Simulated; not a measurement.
## From three elastic constants to directional properties of ZnS

Level of theory: DFT PBE0, scalar-relativistic, plane waves, PAW. Cutoff 420 eV, 6×6×6 k-points (Γ-centred), fixed occupations. No spin polarisation.

The cell is fixed (symmetry leaves no force on the atoms) and stands under 0.0 GPa:
```cif
data_structure
_symmetry_space_group_name_H-M 'F-43m'
_symmetry_Int_Tables_number 216
_cell_length_a 5.4200
_cell_length_b 5.4200
_cell_length_c 5.4200
_cell_angle_alpha 90.000
_cell_angle_beta 90.000
_cell_angle_gamma 90.000
_cell_volume 159.22
loop_
_atom_site_label
_atom_site_type_symbol
_atom_site_symmetry_multiplicity
_atom_site_Wyckoff_symbol
_atom_site_fract_x
_atom_site_fract_y
_atom_site_fract_z
_atom_site_occupancy
Zn1 Zn 4 a 0.00000 0.00000 0.00000 1
S1 S 4 d 0.25000 0.25000 0.75000 1
```

The cell is the ideal cubic zincblende prototype.

With ions relaxed, on the cubic axes: C11 = 104.6, C12 = 61.8, C44 = 48.4 GPa. The density is 4.065 g/cm³.

Q: Is the crystal stable against strain, and how anisotropic is it?

A: Born's conditions hold: C11 + 2C12 = 228.2, C11 − C12 = 42.8 and C44 = 48.4 GPa are all positive. B = (C11 + 2C12)/3 = 76.0 GPa. The two shear moduli are C44 and C′ = (C11 − C12)/2 = 21.4 GPa, so Zener's ratio is A = C44/C′ = 2.26: the tetragonal shear C′ is the soft one, as in many fcc and bcc metals and zincblende crystals. The Cauchy pressure C12 − C44 is 13.4 GPa; it would vanish for pair forces between atoms on inversion centres at zero pressure, and a positive value is usual with metallic or many-body binding, and where atoms off inversion centres relax under shear, which lowers C44.

Q: Give the sound speeds along the three symmetry directions.

A: The Christoffel equation gives ρv² for each branch:
```
direction branch                    ρv²    GPa v (m/s)
    [100]              L                    C11  104.6     5072
    [100]         T (×2) C44   48.4     3451
    [110]              L   (C11 + C12 + 2C44)/2  131.6     5690
    [110]   T, u ∥ [001]                    C44   48.4     3451
    [110]  T, u ∥ [1-10]          (C11 − C12)/2   21.4     2295
    [111]              L  (C11 + 2C12 + 4C44)/3  140.6     5881
    [111]         T (×2) (C11 − C12 + C44)/3   30.4     2735
```

In a piezoelectric crystal some branches stiffen further, which is left out.

Q: How does Young's modulus depend on direction?

A: Inverting gives S11 = 17.034, S12 = -6.325, S44 = 20.657 TPa⁻¹. Along a unit vector (l, m, n), 1/E = S11 − 2(S11 − S12 − S44/2)(l²m² + m²n² + n²l²), where the last bracket is 0, 1/4 and 1/3 for [100], [110] and [111]: E = 59, 95 and 120 GPa. With A > 1 the body diagonal is stiffest. For a film on (001), the biaxial modulus is C11 + C12 − 2C12²/C11 = 93 GPa and the normal strain is −2C12/C11 = -1.18 times the in-plane one.

Cost: 2 runs of about 76 core-minutes in all, on Intel Xeon Platinum 8259CL (Skylake/Cascade Lake) (shared hosts).

The crystal resists a change of volume much more than a change of shape, and its softest response is the tetragonal shear, with C′ at 21.4 GPa against 48.4 GPa for C44. The reason lies in the tetrahedral network. To first order, tetragonal shear leaves the bonds along ⟨111⟩ unchanged in length and only bends the angles between them, and the polar character of the Zn–S bond makes this bending cheap. The shear measured by C44 also stretches and compresses bonds, though displacement of the two sublattices against each other relieves part of that cost. The same picture explains why Young's modulus is lowest along the cube axes, where angles can take up the load, and highest along the body diagonal, where one set of bonds is pulled directly. The positive Cauchy pressure is therefore no sign of metallic binding in this wide-gap semiconductor. Positive elastic constants establish stability against small homogeneous strains only, not against short-wavelength phonons or relative to wurtzite.
